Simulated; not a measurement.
## Structures of RbAuF4: which is lowest?

Plane-wave DFT with scalar-relativistic PAW potentials, cutoff 500 eV, Γ-centred meshes chosen by cell and gap, Gaussian smearing with energies taken to zero width. Every cell was relaxed (cell and atoms) in a run of its own, within the symmetry of its start. Functional: r2SCAN.

Relaxed structures (starts from databases or built by putting these elements on another compound's sites):
A. F-43m, 6 atoms in the computed cell, a = 7.009 Å; sites (symmetry × multiplicity) Rb -43m × 4, Au -43m × 4, F .3m × 16; start: built
B. P6/mmm, 12 atoms in the computed cell, a = 5.892 Å, c = 8.246 Å; sites (symmetry × multiplicity) Rb 6/mmm × 1 + 6/mmm × 1, Au -6m2 × 2, F -6m2 × 2 + 2mm × 6; start: built

Question: Rank them by energy. Could pressure change the order?

Answer:
```tsv
structure	group	E − E(lowest) (meV/atom)	V (Å³/atom)	gap on mesh (eV)
B	P6/mmm	0.0	20.66	0.00
A	F-43m	473	14.35	0.00
```

B is lowest, 473 meV/atom under A. A is denser by 6.31 Å³/atom, so pressure favours it: ΔE/ΔV, with ΔE in eV and 1 eV/Å³ = 160.2 GPa, gives about 12 GPa for equal enthalpy if both cells were rigid, a rough figure since the two compress differently. Other structures may lie lower than all of these, and vibrations aren't counted.

The state reached may not be the lowest one. Spin-orbit coupling is left out, which matters for the bands of heavy elements. Magnetic cells started from one order each; another order can shift an energy by tens of meV per atom.

Cost: of two timed runs behind this (r2SCAN cell relaxation; inputs of 6 to 12 atoms), the shorter needed 2.8 min of wall time and the longer 10 min, on one thread of Arm Neoverse V1 or Intel Xeon Platinum 8259CL (Skylake/Cascade Lake). Launch command: `dft run input.yaml --threads 1 --pin off --max-ram 2560MiB --backend cpu --events-out ev --progress --plain --runs-dir out`. The hosts were shared, so the times are rough. The program was a development build.
